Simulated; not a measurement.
Theory: DFT PBE, scalar-relativistic, plane waves, PAW. Several structures of Zn3CdSe4 were relaxed, and the powder pattern of one of them was computed from 10° to 70° in 2θ (λ = 1.5406 Å; lines under 1 % are left out).

Cu Kα1 powder pattern (kinematic, no thermal factors).
2θ (°) (relative intensity): 12.99 (1), 19.53 (2), 24.93 (100), 25.79 (3), 26.14 (53), 28.21 (67), 31.87 (3), 36.44 (36), 41.67 (7), 43.91 (84), 47.42 (81), 51.15 (14), 51.82 (47), 53.01 (11), 53.59 (2), 55.90 (1), 58.34 (9), 62.13 (2), 66.61 (28), 67.11 (2), 69.66 (10)

Question: Which structure gives it?
A.

```cif
data_structure
_symmetry_space_group_name_H-M 'R3m:H'
_symmetry_Int_Tables_number 160
_cell_length_a 4.1273
_cell_length_b 4.1273
_cell_length_c 40.7120
_cell_angle_alpha 90.000
_cell_angle_beta 90.000
_cell_angle_gamma 120.000
_cell_volume 600.59
loop_
_atom_site_label
_atom_site_type_symbol
_atom_site_symmetry_multiplicity
_atom_site_Wyckoff_symbol
_atom_site_fract_x
_atom_site_fract_y
_atom_site_fract_z
_atom_site_occupancy
Zn1 Zn 3 a 0.66667 0.33333 0.08615 1
Zn2 Zn 3 a 0.33333 0.66667 0.16644 1
Zn3 Zn 3 a 0.00000 0.00000 0.24687 1
Cd1 Cd 3 a 0.66667 0.33333 0.33192 1
Se1 Se 3 a 0.66667 0.33333 0.02542 1
Se2 Se 3 a 0.33333 0.66667 0.10550 1
Se3 Se 3 a 0.66667 0.33333 0.26643 1
Se4 Se 3 a 0.00000 0.00000 0.18594 1
```

B.

```cif
data_structure
_symmetry_space_group_name_H-M 'P3m1'
_symmetry_Int_Tables_number 156
_cell_length_a 4.1205
_cell_length_b 4.1205
_cell_length_c 13.6240
_cell_angle_alpha 90.000
_cell_angle_beta 90.000
_cell_angle_gamma 120.000
_cell_volume 200.33
loop_
_atom_site_label
_atom_site_type_symbol
_atom_site_symmetry_multiplicity
_atom_site_Wyckoff_symbol
_atom_site_fract_x
_atom_site_fract_y
_atom_site_fract_z
_atom_site_occupancy
Zn1 Zn 1 a 0.00000 0.00000 0.75036 1
Zn2 Zn 1 c 0.66667 0.33333 0.50878 1
Zn3 Zn 1 c 0.66667 0.33333 0.99132 1
Cd1 Cd 1 a 0.00000 0.00000 0.25392 1
Se1 Se 1 a 0.00000 0.00000 0.44978 1
Se2 Se 1 a 0.00000 0.00000 0.93297 1
Se3 Se 1 c 0.66667 0.33333 0.17323 1
Se4 Se 1 c 0.66667 0.33333 0.69137 1
```

C.

```cif
data_structure
_symmetry_space_group_name_H-M 'P-4m2'
_symmetry_Int_Tables_number 115
_cell_length_a 4.1208
_cell_length_b 4.1208
_cell_length_c 11.7744
_cell_angle_alpha 90.000
_cell_angle_beta 90.000
_cell_angle_gamma 90.000
_cell_volume 199.94
loop_
_atom_site_label
_atom_site_type_symbol
_atom_site_symmetry_multiplicity
_atom_site_Wyckoff_symbol
_atom_site_fract_x
_atom_site_fract_y
_atom_site_fract_z
_atom_site_occupancy
Zn1 Zn 2 f 0.50000 0.50000 0.73896 1
Zn2 Zn 1 d 0.00000 0.00000 0.50000 1
Cd1 Cd 1 a 0.00000 0.00000 0.00000 1
Se1 Se 2 g 0.00000 0.50000 0.85754 1
Se2 Se 2 g 0.50000 0.00000 0.61945 1
```

Answer: B. Its strongest line, at 2θ = 24.93°, has d = λ/(2 sin θ) = 3.568 Å and is the (1 0 0) reflection of the conventional P3m1 cell with a = 4.121 Å, c = 13.624 Å. The others have their strongest lines at 26.4° (A); 26.4° (C).

The cells needn't be stable.
